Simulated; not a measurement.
# RbVCl3 (element-swapped structure): how the settings move a single-point run

How sensitive is a single-point run of RbVCl3 (element-swapped structure) to its settings? A reference run comes first, then three runs with altered input.

Program: an electronic-structure code. Level of theory: reference: DFT r2SCAN, plane waves, PAW, scalar-relativistic, no spin polarisation. These are calculated values, not measurements.

1 further run of the same task is left out (it didn't finish).

## (1) The starting structure

It takes space group P6_3/mmc (No. 194, hexagonal). The conventional cell has a = 7.185 Å, b = 7.185 Å, c = 5.994 Å, α = 90.00°, β = 90.00°, γ = 120.00°. Cl (site symmetry mm2) is surrounded by 2 V at 2.46 Å. Rb (site symmetry -6m2) has 12 Cl at 3.59 to 3.71 Å as nearest neighbours. V (site symmetry -3m) has 6 Cl at 2.46 Å as nearest neighbours.

As a file:

```cif
data_structure
_symmetry_space_group_name_H-M 'P6_3/mmc'
_symmetry_Int_Tables_number 194
_cell_length_a 7.1850
_cell_length_b 7.1850
_cell_length_c 5.9941
_cell_angle_alpha 90.000
_cell_angle_beta 90.000
_cell_angle_gamma 120.000
_cell_volume 267.99
loop_
_atom_site_label
_atom_site_type_symbol
_atom_site_symmetry_multiplicity
_atom_site_Wyckoff_symbol
_atom_site_fract_x
_atom_site_fract_y
_atom_site_fract_z
_atom_site_occupancy
Cl1 Cl 6 h 0.15710 0.31420 0.75000 1
Rb1 Rb 2 c 0.66667 0.33333 0.75000 1
V1 V 2 a 0.00000 0.00000 0.50000 1
```

## (2) Reference

File input.yaml:

```yaml
crystal:
  lattice:
    - [3.592509, 6.222406, 0.0]
    - [-3.592509, 6.222406, 0.0]
    - [0.0, 0.0, 5.994142]
  atoms:
    - { symbol: Cl, position: [0.1571, 0.1571, 0.25] }
    - { symbol: Cl, position: [0.8429, 0.3142, 0.75] }
    - { symbol: Cl, position: [0.6858, 0.1571, 0.25] }
    - { symbol: Cl, position: [0.8429, 0.8429, 0.75] }
    - { symbol: Cl, position: [0.1571, 0.6858, 0.25] }
    - { symbol: Cl, position: [0.3142, 0.8429, 0.75] }
    - { symbol: Rb, position: [0.6667, 0.6666, 0.25] }
    - { symbol: Rb, position: [0.3334, 0.3333, 0.75] }
    - { symbol: V, position: [0.0, 0.0, 0.0] }
    - { symbol: V, position: [0.0, 0.0, 0.5] }
  symmetry: { tolerance: 0.0003 }
kpoints:
  mp_grid: { grid: [3, 3, 3], shift: [0, 0, 0] }
magnetization:
  spin_polarized: false
scf:
  occupations: { method: fermi_dirac }
hamiltonian:
  pseudopotentials: { kind: paw }
  xc: r2scan
basis:
  ecutwfc: 500
output:
  forces: true
  stress: true
  eigenvalues: true
```

The run is started by

```sh
$ dft run input.yaml --threads 1 --pin off --max-ram 2560MiB --backend cpu --events-out ev --progress --plain --runs-dir out
```

Log, cut to the lines that bear on the results:

```text
Warning: the atoms were moved onto the symmetric positions of the space group found under crystal.symmetry.tolerance 3.0e-4 (fractional; no operation is sought that the atoms, as they stand in a round, miss by more than twice it, and no atom is moved by as much as it), and the run uses [...]
Warning: RAYON_NUM_THREADS=1 ignored (pool sized by the plan → 1); use --threads N
[...]
Pseudopotentials: kind: paw
Pseudopotential: Cl, paw, valence charge 7, recommended cutoff 500 eV (meta_gga), Cl.paw
Pseudopotential: Rb, paw, valence charge 9, recommended cutoff 500 eV (meta_gga), Rb.paw
Pseudopotential: V, paw, valence charge 13, recommended cutoff 500 eV (meta_gga), V.paw
Functional definition: r2SCAN
[...]
Crystal: 10 atoms, lattice volume = 267.987 Å³
Basis set: ecut = 500 eV, 6747 PW (Γ), exchange–correlation on 216×216×180 points (64 copies of the dense FFT grid, shifted against one another)
Bands: 53, of which v1, the nominal top of the filled ones, is band 43 counted from 1 (42 counted from 0)
Symmetry: 24 space group operations
Space group: P63/mmc (ITA 194), of the structure as read, at distance tolerance 1.9e-3 Å
k-points: 6 of 27
[...]
SCF iter   1: F=—  HF=-18906.919371 eV  |F-HF|=—  |Δ(HF+E_count)|=         —  Δρ=7.22e-3  dr2=1.58e-1  dr2_τ=8.88e-2  ethr=1.77e-3  ⟨swp⟩=8.5  Hψ=1306  notcnv=0
[...]
SCF iter   9: F=-18907.127554 eV  HF=-18907.127554 eV  |F-HF|=5.10e-9  |Δ(HF+E_count)|=   2.47e-7  Δρ=1.90e-6  dr2=5.65e-9  dr2_τ=3.75e-10  ethr=1.16e-10  ⟨swp⟩=6.8  Hψ=1311  notcnv=0
[...]
SCF converged after 9 iterations
Free energy (F): -18907.127554 eV
[...]
E sigma→0 (E₀):  -18906.854297 eV
Entropy (-TS):   -0.546513 eV (-54.651 meV/atom)
Fermi energy:    6.398198 eV
[...]
--- Forces (eV/Å), atoms counted from 1 ---
  atom   1  Cl     0.00000000    -0.08524336     0.00000000
  atom   2  Cl     0.07382291    -0.04262168    -0.00000000
  atom   3  Cl     0.07382291     0.04262168    -0.00000000
  atom   4  Cl    -0.00000000     0.08524336    -0.00000000
  atom   5  Cl    -0.07382291     0.04262168     0.00000000
  atom   6  Cl    -0.07382291    -0.04262168     0.00000000
  atom   7  Rb    -0.00000000     0.00000000     0.00000000
  atom   8  Rb     0.00000000    -0.00000000    -0.00000000
[...]
--- Stress (GPa, compression-positive) ---
       -1.248723      -0.000000       0.000000
       -0.000000      -1.248723      -0.000000
        0.000000      -0.000000      -4.021509
  P = ⅓ Tr σ = -2.1730 GPa (-21.730 kbar)
--- Band table (eV; the first three rows and the last of 6) ---
[...]
```

Wall time 14 s (1 thread of Intel Xeon Platinum 8375C at 2.90GHz (Ice Lake), shared host); peak memory 1.2 GiB.

## (3) Changed: occupations.method methfessel_paxton, occupations.width 0.3

Edit input.yaml of step 2 so:

```diff
@@ -22,3 +22,3 @@
 scf:
-  occupations: { method: fermi_dirac }
+  occupations: { method: methfessel_paxton, width: 0.3 }
 hamiltonian:
```

The run is started by

```sh
$ dft run input.yaml --threads 1 --pin off --max-ram 2560MiB --backend cpu --events-out ev --progress --plain --runs-dir out
```

Log, cut to the lines that bear on the results:

```text
Warning: the atoms were moved onto the symmetric positions of the space group found under crystal.symmetry.tolerance 3.0e-4 (fractional; no operation is sought that the atoms, as they stand in a round, miss by more than twice it, and no atom is moved by as much as it), and the run uses [...]
Warning: RAYON_NUM_THREADS=1 ignored (pool sized by the plan → 1); use --threads N
[...]
[... 5 set-up lines as earlier in the session ...]
[...]
Crystal: 10 atoms, lattice volume = 267.987 Å³
Basis set: ecut = 500 eV, 6747 PW (Γ), exchange–correlation on 216×216×180 points (64 copies of the dense FFT grid, shifted against one another)
Bands: 53, of which v1, the nominal top of the filled ones, is band 43 counted from 1 (42 counted from 0)
[... 1 set-up line as earlier in the session ...]
[...]
SCF converged after 9 iterations
Stability not checked: this state was not tested for a lower state beside it, because cold or Methfessel-Paxton smearing, or corrected tetrahedra, fill the levels in a way that the test cannot read (fill_not_monotonic; see scf.lower_state_search)
Free energy (F): -18906.908404 eV
[...]
E sigma→0 (E₀):  -18906.833946 eV
Entropy (-TS):   -0.297831 eV (-29.783 meV/atom)
Fermi energy:    6.395664 eV
[...]
--- Forces (eV/Å), atoms counted from 1 ---
  atom   1  Cl     0.00000000    -0.08902807     0.00000000
  atom   2  Cl     0.07710057    -0.04451403    -0.00000000
  atom   3  Cl     0.07710057     0.04451403    -0.00000000
  atom   4  Cl    -0.00000000     0.08902807     0.00000000
  atom   5  Cl    -0.07710057     0.04451403     0.00000000
  atom   6  Cl    -0.07710057    -0.04451403     0.00000000
  atom   7  Rb     0.00000000     0.00000000     0.00000000
  atom   8  Rb    -0.00000000    -0.00000000    -0.00000000
[...]
--- Stress (GPa, compression-positive) ---
       -1.270886      -0.000000       0.000000
       -0.000000      -1.270886      -0.000000
        0.000000      -0.000000      -4.089579
  P = ⅓ Tr σ = -2.2105 GPa (-22.105 kbar)
--- Band table (eV; the first three rows and the last of 6) ---
[...]
```

It took 13 s on 1 thread of Intel Xeon Platinum 8375C at 2.90GHz (Ice Lake), shared host; peak memory 1.1 GiB.

Changing the smearing moves the energy by +2.0 meV/atom (σ→0 values).

## (4) Changed: mixing.algorithm anderson, mixing.beta 0.3

Edit input.yaml of step 2 so:

```diff
@@ -23,2 +23,3 @@
   occupations: { method: fermi_dirac }
+  mixing: { algorithm: anderson, beta: 0.3 }
 hamiltonian:
```

The run is started by

```sh
$ dft run input.yaml --threads 1 --pin off --max-ram 2560MiB --backend cpu --events-out ev --progress --plain --runs-dir out
```

Log, cut to the lines that bear on the results:

```text
Warning: the atoms were moved onto the symmetric positions of the space group found under crystal.symmetry.tolerance 3.0e-4 (fractional; no operation is sought that the atoms, as they stand in a round, miss by more than twice it, and no atom is moved by as much as it), and the run uses [...]
Warning: RAYON_NUM_THREADS=1 ignored (pool sized by the plan → 1); use --threads N
[...]
[... 5 set-up lines as earlier in the session ...]
[...]
Crystal: 10 atoms, lattice volume = 267.987 Å³
Basis set: ecut = 500 eV, 6747 PW (Γ), exchange–correlation on 216×216×180 points (64 copies of the dense FFT grid, shifted against one another)
Bands: 53, of which v1, the nominal top of the filled ones, is band 43 counted from 1 (42 counted from 0)
[... 1 set-up line as earlier in the session ...]
[...]
SCF converged after 11 iterations
Stability not checked: this state was not tested for a lower state beside it, because the mixer in use, unlike msr1, does not test its closes by its own steps (another_mixer; see scf.mixing.algorithm and scf.lower_state_search)
Free energy (F): -18907.127554 eV
[...]
E sigma→0 (E₀):  -18906.854298 eV
Entropy (-TS):   -0.546511 eV (-54.651 meV/atom)
Fermi energy:    6.398195 eV
[...]
--- Forces (eV/Å), atoms counted from 1 ---
  atom   1  Cl     0.00000000    -0.08518849     0.00000000
  atom   2  Cl     0.07377540    -0.04259424    -0.00000000
  atom   3  Cl     0.07377540     0.04259424    -0.00000000
  atom   4  Cl    -0.00000000     0.08518849    -0.00000000
  atom   5  Cl    -0.07377540     0.04259424     0.00000000
  atom   6  Cl    -0.07377540    -0.04259424     0.00000000
  atom   7  Rb    -0.00000000     0.00000000     0.00000000
  atom   8  Rb    -0.00000000    -0.00000000    -0.00000000
[...]
--- Stress (GPa, compression-positive) ---
       -1.248941      -0.000000       0.000000
        0.000000      -1.248941      -0.000000
        0.000000      -0.000000      -4.021580
  P = ⅓ Tr σ = -2.1732 GPa (-21.732 kbar)
--- Band table (eV; the first three rows and the last of 6) ---
[...]
```

It took 14 s on 1 thread of Intel Xeon Platinum 8375C at 2.90GHz (Ice Lake), shared host; peak memory 1.1 GiB.

Same state: the changed mixing leaves the energy within 0.5 meV/atom. Cost: 11 SCF cycles against 9.

## (5) Changing settings: ecutwfc 44.1 Ry

Edit input.yaml of step 2 so:

```diff
@@ -27,3 +27,3 @@
 basis:
-  ecutwfc: 500
+  ecutwfc: "44.1 Ry"
 output:
```

The run is started by

```sh
$ dft run input.yaml --threads 1 --pin off --max-ram 2560MiB --backend cpu --events-out ev --progress --plain --runs-dir out
```

Log, cut to the lines that bear on the results:

```text
Warning: the atoms were moved onto the symmetric positions of the space group found under crystal.symmetry.tolerance 3.0e-4 (fractional; no operation is sought that the atoms, as they stand in a round, miss by more than twice it, and no atom is moved by as much as it), and the run uses [...]
Warning: RAYON_NUM_THREADS=1 ignored (pool sized by the plan → 1); use --threads N
[...]
[... 5 set-up lines as earlier in the session ...]
[...]
Crystal: 10 atoms, lattice volume = 267.987 Å³
Basis set: ecut = 600.0110667240353 eV, 8933 PW (Γ), exchange–correlation on 240×240×192 points (64 copies of the dense FFT grid, shifted against one another)
Bands: 53, of which v1, the nominal top of the filled ones, is band 43 counted from 1 (42 counted from 0)
[...]
SCF iter   9: F=-18907.135187 eV  HF=-18907.135187 eV  |F-HF|=5.22e-9  |Δ(HF+E_count)|=   2.26e-7  Δρ=1.85e-6  dr2=5.35e-9  dr2_τ=3.36e-10  ethr=1.16e-10  ⟨swp⟩=7.2  Hψ=1251  notcnv=0
[...]
SCF converged after 9 iterations
Free energy (F): -18907.135187 eV
[...]
E sigma→0 (E₀):  -18906.861928 eV
Entropy (-TS):   -0.546518 eV (-54.652 meV/atom)
Fermi energy:    6.398115 eV
[...]
--- Forces (eV/Å), atoms counted from 1 ---
  atom   1  Cl     0.00000000    -0.08461148     0.00000000
  atom   2  Cl     0.07327569    -0.04230574    -0.00000000
  atom   3  Cl     0.07327569     0.04230574    -0.00000000
  atom   4  Cl    -0.00000000     0.08461148    -0.00000000
  atom   5  Cl    -0.07327569     0.04230574     0.00000000
  atom   6  Cl    -0.07327569    -0.04230574     0.00000000
  atom   7  Rb     0.00000000     0.00000000     0.00000000
  atom   8  Rb     0.00000000    -0.00000000    -0.00000000
[...]
--- Stress (GPa, compression-positive) ---
       -1.246005      -0.000000       0.000000
       -0.000000      -1.246005      -0.000000
        0.000000      -0.000000      -4.017581
  P = ⅓ Tr σ = -2.1699 GPa (-21.699 kbar)
--- Band table (eV; the first three rows and the last of 6) ---
[...]
```

It took 18 s on 1 thread of Intel Xeon Platinum 8375C at 2.90GHz (Ice Lake), shared host; peak memory 1.4 GiB.

Changing the cutoff moves the energy by -0.8 meV/atom. More plane waves (600.011 against 500 eV) lower the energy, so the reference carries about that much basis error.

## (6) All runs together

| run | ending | energy change | pressure (GPa) | gap (eV) | force (eV/Å) | cycles | time |
| --- | --- | --- | --- | --- | --- | --- | --- |
| reference | converged | 0 | -2.2 | 0.00 | 0.09 | 9 | 14 s |
| 1: occupations.method methfessel_paxton, occupations.width 0.3 | converged | +2.0 meV/atom (σ→0) | -2.2 | 0.00 | 0.09 | 9 | 13 s |
| 2: mixing.algorithm anderson, mixing.beta 0.3 | converged | 0.0 meV/atom | -2.2 | 0.00 | 0.09 | 11 | 14 s |
| 3: ecutwfc 44.1 Ry | converged | -0.8 meV/atom | -2.2 | 0.00 | 0.08 | 9 | 18 s |

Residual by cycle in the longest SCF loop of each run; runs are numbered as in the table. The quantity is the density residual dr2, in eV.

| cycle | reference | run 1 | run 2 | run 3 |
| --- | --- | --- | --- | --- |
| 1 | 0.158 | 0.165 | 0.158 | 0.158 |
| 2 | 0.0423 | 0.0446 | 0.113 | 0.0414 |
| 3 | 0.0288 | 0.0319 | 0.0532 | 0.0281 |
| 4 | 0.00756 | 0.0098 | 0.0136 | 0.00742 |
| 5 | 0.00125 | 8.8e-4 | 0.00767 | 0.00104 |
| 6 | 7.7e-5 | 1.3e-4 | 0.00198 | 5.2e-5 |
| 7 | 4.1e-6 | 2.6e-6 | 1.5e-4 | 4.0e-6 |
| 8 | 1.4e-7 | 2.0e-7 | 4.1e-5 | 1.5e-7 |
| 9 | 5.7e-9 | 1.2e-8 | 5.6e-6 | 5.3e-9 |
| 10 | - | - | 8.0e-7 | - |
| 11 | - | - | 8.1e-8 | - |

**Reading.** The reference leaves spin out although V can carry a moment, so its state need not be the lowest.

Caveats on the reference run: its mesh is coarse for a cell with so small a gap or none; the structure is made up and not relaxed.
